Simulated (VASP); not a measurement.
# C6H6 in VASP: relaxation of the atoms with PBE+D3(BJ)

Aim: the relaxation of the atoms of C6H6 with PBE+D3(BJ).

Program: VASP 6.6.1. These are calculated values, not measurements. Logs are shortened: lines on timing, memory, paths and dates and some standing lists are left out, and cuts for length are marked.

### 1 The structure

The cell holds a molecule in a box, 12 atoms: a = 15.147 Å, b = 15.647 Å, c = 16.147 Å, α = 90.00°, β = 90.00°, γ = 90.00°.

### 2 Relaxation of the atoms, PBE+D3(BJ)

The input, INCAR:

```
ALGO = Fast ; EDIFF = 1E-7
EDIFFG = -0.03 ; ENCUT = 400
GGA = PE ; IBRION = 2
ISIF = 2 ; ISMEAR = 0
ISYM = 0 ; IVDW = 12
LASPH = T ; LCHARG = F
LREAL = F ; LWAVE = F
NELM = 60 ; NSW = 120
PREC = Accurate ; SIGMA = 0.01
```

The input, KPOINTS:

```
k-points
0
Gamma
  1 1 1
```

The input, POSCAR:

```
HC
1.0
   15.1466940185      0.0000000000      0.0000000000
    0.0000000000     15.6466940185      0.0000000000
    0.0000000000      0.0000000000     16.1466940185
C H
6 6
Selective dynamics
Direct
    0.5018848714      0.4736544040      0.5808117776  F F F
    0.4661182648      0.4233232079      0.5187716347  T T T
    0.4642784256      0.4528495678      0.4379563391  T T T
    0.4981855723      0.5327063255      0.4191722944  T T T
    0.5338511582      0.5830852818      0.4812314088  T T T
    0.5356833208      0.5535590872      0.5620501746  T T T
    0.5034108721      0.4505792595      0.6438682975  T T T
    0.4396511191      0.3610018148      0.5334245690  T T T
    0.4363690001      0.4135656063      0.3895461814  T T T
    0.4968196459      0.5557099304      0.3560883957  T T T
    0.5602448046      0.6454384003      0.4665991000  T T T
    0.5635029450      0.5928738730      0.6104798273  T T T
```

Potentials or basis: VASP PAW PBE potentials, release 64 (C, H).

Launch:

```console
$ cat potpaw_PBE.64/C/POTCAR potpaw_PBE.64/H/POTCAR > POTCAR
$ mpirun -np 1 vasp_gam > vasp.out
```

OUTCAR:

```text
EDIFF = 1E-7
   EDIFFG = -0.03
   ENCUT = 400
   GGA = PE
   IBRION = 2
   ISIF = 2
   ISMEAR = 0
   ISYM = 0
   IVDW = 12
   LASPH = T
   LREAL = F
   NELM = 60
   NSW = 120
   PREC = Accurate
 IVDW          = 12

 ion  position               nearest neighbor table
   1  0.502  0.474  0.581-   7 1.08   6 1.38   2 1.38
   2  0.466  0.423  0.519-   8 1.08   3 1.38   1 1.38
   3  0.464  0.453  0.438-   9 1.08   2 1.38   4 1.38
   4  0.498  0.533  0.419-  10 1.08   3 1.38   5 1.38
   5  0.534  0.583  0.481-  11 1.08   6 1.38   4 1.38
   6  0.536  0.554  0.562-  12 1.08   1 1.38   5 1.38
   7  0.503  0.451  0.644-   1 1.08
   8  0.440  0.361  0.533-   2 1.08
   9  0.436  0.414  0.390-   3 1.08
  10  0.497  0.556  0.356-   4 1.08
  11  0.560  0.645  0.467-   5 1.08
  12  0.564  0.593  0.610-   6 1.08

IMPORTANT INFORMATION: All symmetrisations will be switched off!
NOSYMM: (Re-)initialisation of all symmetry stuff for point group C_1.

----------------------------------------------------------------------------------------

                                     Primitive cell

  volume of cell :    3826.6968

  direct lattice vectors                    reciprocal lattice vectors
    15.146694018  0.000000000  0.000000000     0.066021008  0.000000000  0.000000000
     0.000000000 15.646694018  0.000000000     0.000000000  0.063911265  0.000000000
     0.000000000  0.000000000 16.146694018     0.000000000  0.000000000  0.061932182

  length of vectors
    15.146694018 15.646694018 16.146694018     0.066021008  0.063911265  0.061932182

  position of ions in fractional coordinates (direct lattice)
     0.501884871  0.473654404  0.580811778
     0.466118265  0.423323208  0.518771635
     0.464278426  0.452849568  0.437956339
     0.498185572  0.532706326  0.419172294
     0.533851158  0.583085282  0.481231409
     0.535683321  0.553559087  0.562050175
     0.503410872  0.450579260  0.643868297
     0.439651119  0.361001815  0.533424569
     0.436369000  0.413565606  0.389546181
     0.496819646  0.555709930  0.356088396
     0.560244805  0.645438400  0.466599100
     0.563502945  0.592873873  0.610479827

  ion indices of the primitive-cell ions
   primitive index   ion index
                 1           1
                 2           2
                 3           3
                 4           4
                 5           5
                 6           6
                 7           7
                 8           8
                 9           9
                10          10
                11          11
                12          12

----------------------------------------------------------------------------------------

 KPOINTS: k-points

Automatic generation of k-mesh.
 Grid dimensions read from file:
 generate k-points for:    1    1    1

 Generating k-lattice:

  Cartesian coordinates                     Fractional coordinates (reciprocal lattice)
     0.066021008  0.000000000  0.000000000     1.000000000  0.000000000  0.000000000
     0.000000000  0.063911265  0.000000000     0.000000000  1.000000000  0.000000000
     0.000000000  0.000000000  0.061932182     0.000000000  0.000000000  1.000000000

  Length of vectors
     0.066021008  0.063911265  0.061932182

  Shift w.r.t. Gamma in fractional coordinates (k-lattice)
     0.000000000  0.000000000  0.000000000

 Subroutine IBZKPT returns following result:
 ===========================================

 Found      1 irreducible k-points:

 Following reciprocal coordinates:
            Coordinates               Weight
  0.000000  0.000000  0.000000      1.000000
   k-points           NKPTS =      1   k-points in BZ     NKDIM =      1   number of bands    NBANDS=     22
   number of dos      NEDOS =    301   number of ions     NIONS =     12
   total plane-waves  NPLWV = ******
   dimension x,y,z NGX =   100 NGY =  108 NGZ =  108
   dimension x,y,z NGXF=   200 NGYF=  216 NGZF=  216
   ions per type =               6   6
   NGX,Y,Z   is equivalent  to a cutoff of  10.98, 11.47, 11.12 a.u.
   NGXF,Y,Z  is equivalent  to a cutoff of  21.95, 22.95, 22.24 a.u.
 SYSTEM =  unknown system
   PREC   = accura    normal or accurate (medium, high low for compatibility)
   ISTART =      0    job   : 0-new  1-cont  2-samecut
   ICHARG =      2    charge: 1-file 2-atom 10-const
   ISPIN  =      1    spin polarized calculation?
   LNONCOLLINEAR =      F non collinear calculations
   LSORBIT =      F    spin-orbit coupling
   LASPH  =      T    aspherical Exc in radial PAW
   ENCUT  =  400.0 eV  29.40 Ry    5.42 a.u.  24.70 25.52 26.33*2*pi/ulx,y,z
   NELM   =     60;   NELMIN=  2; NELMDL= -5     # of ELM steps
   EDIFF  = 0.1E-06   stopping-criterion for ELM
   LREAL  =      F    real-space projection
   EDIFFG = -.3E-01   stopping-criterion for IOM
   NSW    =    120    number of steps for IOM
   IBRION =      2    ionic relax: 0-MD 1-quasi-New 2-CG
   NFREE  =      1    steps in history (QN), initial steepest desc. (CG)
   ISIF   =      2    stress and relaxation
   ISYM   =      0    0-nonsym 1-usesym 2-fastsym
   POTIM  = 0.5000    time-step for ionic-motion
   TEBEG  =    0.0;   TEEND  =   0.0 temperature during run
   PSTRESS=    0.0 pullay stress
   NELECT =      30.0000    total number of electrons
   NUPDOWN=      -1.0000    fix difference up-down
   EMIN   =  10.00;   EMAX   =-10.00  energy-range for DOS
   EFERMI =   0.00;   METHOD = LEGACY
   ISMEAR =     0;   SIGMA  =   0.01  broadening in eV -4-tet -1-fermi 0-gaus
   EFERMI_NEDOS =   21; number of points for ismear=-14 and -15
   IALGO  =     68    algorithm
   IMIX   =      4    mixing-type and parameters
     AMIX     =   0.40;   BMIX     =  1.00
     AMIX_MAG =   1.60;   BMIX_MAG =  1.00
  volume/ion in A,a.u.               =     318.89      2151.99
  Fermi-wavevector in a.u.,A,eV,Ry     =   0.325217  0.614572  1.439039  0.105766
  Thomas-Fermi vector in A             =   1.216020
   LORBIT       =      0    0 simple, 1 ext, 2 COOP (PROOUT), +10 PAW based schemes
   GGA     = PE    functional components
   LHFCALC =     F    Hartree Fock is set to
   AEXX    =    0.0000 exact exchange contribution
   IVDW    =    12    specifies the selected vdW correction
   LEPSILON=     F    determine dielectric tensor
   LRPA    =     F    only Hartree local field effects (RPA)
 conjugate gradient relaxation of ions
 non-spin polarized calculation
 RMM-DIIS sequential band-by-band and
 Gauss-broadening in eV      SIGMA  =   0.01
  energy-cutoff  :      400.00
  volume of cell :     3826.70
 maximum number of plane-waves:     34822
 NGX is ok and might be reduce to    98
   NGX = 49   NGY = 51   NGZ = 53

--------------------------------------- Ionic step        1  -------------------------------------------

 number of electron      29.9999998 magnetization

 Free energy of the ion-electron system (eV)
  ---------------------------------------------------
  ext. energy  EPLUGINS =         0.00000000
  ---------------------------------------------------
  free energy    TOTEN  =       -76.00174001 eV

  energy without entropy =      -76.00174001  energy(sigma->0) =      -76.00174001

------------------------ aborting loop because EDIFF is reached ----------------------------------------

 Edisp (eV)   -0.29979

 E8    (eV) :    -0.0911

  FORCE on cell =-STRESS in cart. coord.  units (eV):
  Direction    XX          YY          ZZ          XY          YZ          ZX
  --------------------------------------------------------------------------------------
  -------------------------------------------------------------------------------------
  Total      -0.46038     2.20135     2.77667     1.52358    -0.27978     0.60907
  in kB      -0.19275     0.92167     1.16255     0.63790    -0.11714     0.25501
  external pressure =        0.63 kB  Pullay stress =        0.00 kB
[... 127 lines left out ...]
  FREE ENERGIE OF THE ION-ELECTRON SYSTEM (eV)
  ---------------------------------------------------
  free  energy   TOTEN  =       -76.3329621784 eV

  energy  without entropy=      -76.3329621784  energy(sigma->0) =      -76.33296218

[... ionic steps 4 to 13 ...]

--------------------------------------- Ionic step       14  -------------------------------------------

 number of electron      29.9999999 magnetization

------------------------ aborting loop because EDIFF is reached ----------------------------------------

 Edisp (eV)   -0.29808

 E8    (eV) :    -0.0906
[... 89 lines left out ...]
  energy  without entropy=      -76.3377272677  energy(sigma->0) =      -76.33772727

--------------------------------------- Ionic step       16  -------------------------------------------

 number of electron      29.9999999 magnetization

 Free energy of the ion-electron system (eV)
  ---------------------------------------------------
  ext. energy  EPLUGINS =         0.00000000
  ---------------------------------------------------
  free energy    TOTEN  =       -76.03978120 eV

  energy without entropy =      -76.03978120  energy(sigma->0) =      -76.03978120

 E-fermi :  -6.1531     XC(G=0):  -0.4592

 val. band max:       -6.1996867960   @ k =   0.0000   0.0000   0.0000
 cond. band min:      -1.0976924313   @ k =   0.0000   0.0000   0.0000
 fundamental gap:      5.1019943647
 Fermi energy:        -6.1531009423

 k-point     1 :       0.0000    0.0000    0.0000
  band No.  band energies     occupation
      1     -21.0695      2.00000
      2     -18.2848      2.00000
      3     -18.2823      2.00000
      4     -14.6680      2.00000
      5     -14.6589      2.00000
      6     -12.7200      2.00000
[... 14 lines left out ...]
     21       0.3473      0.00000
     22       0.4704      0.00000
[... 41 lines left out ...]
  FREE ENERGIE OF THE ION-ELECTRON SYSTEM (eV)
  ---------------------------------------------------
  free  energy   TOTEN  =       -76.3378534360 eV

  energy  without entropy=      -76.3378534360  energy(sigma->0) =      -76.33785344

 reached required accuracy - stopping structural energy minimisation
```

Run time: 21 min. Hardware: 1 thread of Intel Xeon 6975P-C (Granite Rapids), shared host; peak memory 1.8 GiB.

What came out:

```
Free energy                     : -76.3379 eV
Energy gained by relaxing       : 3.0 meV/atom
Ionic steps                     : 16
Gap between the frontier levels : 5.10 eV
Dispersion energy per atom      : -0.025 eV
```

Step by step:
| step | energy change (eV) | largest force (eV/Å) | pressure (GPa) |
| --- | --- | --- | --- |
| 1 | 0.0000 | 0.3939 | 0.06 |
| 2 | -0.0312 | 0.7092 | -0.02 |
| 3 | -0.0314 | 0.7484 | -0.03 |
| 4 | -0.0249 | 0.6874 | -0.05 |
| 5 | -0.0338 | 0.4892 | -0.04 |
| 6 | -0.0341 | 0.1911 | -0.04 |
| 7 | -0.0351 | 0.2267 | -0.04 |
| 8 | -0.0351 | 0.1691 | -0.04 |
| 9 | -0.0353 | 0.1836 | -0.04 |
| 10 | -0.0356 | 0.1630 | -0.04 |
| 11 | -0.0356 | 0.1517 | -0.04 |
| 12 | -0.0359 | 0.1228 | -0.04 |
| 13 | -0.0360 | 0.0775 | -0.04 |
| 14 | -0.0361 | 0.0600 | -0.04 |
| 15 | -0.0362 | 0.0419 | -0.04 |
| 16 | -0.0363 | 0.0272 | -0.04 |

Final structure:
```xyz
12
Lattice="15.1467 0.0000 0.0000 0.0000 15.6467 0.0000 0.0000 0.0000 16.1467" Properties=species:S:1:pos:R:3 pbc="T T T"
C     7.6019    7.4111    9.3782
C     7.0557    6.6164    8.3680
C     7.0270    7.0818    7.0508
C     7.5453    8.3432    6.7461
C     8.0909    9.1389    7.7564
C     8.1189    8.6722    9.0730
H     7.6242    7.0465   10.4075
H     6.6519    5.6317    8.6119
H     6.6002    6.4608    6.2609
H     7.5237    8.7069    5.7177
H     8.4952   10.1247    7.5174
H     8.5440    9.2901    9.8665
```

Caveat: the cutoff is under 1.25 times the usual one of these potentials, so pressure, stress and relaxed cells hold a basis-set (Pulay) error.
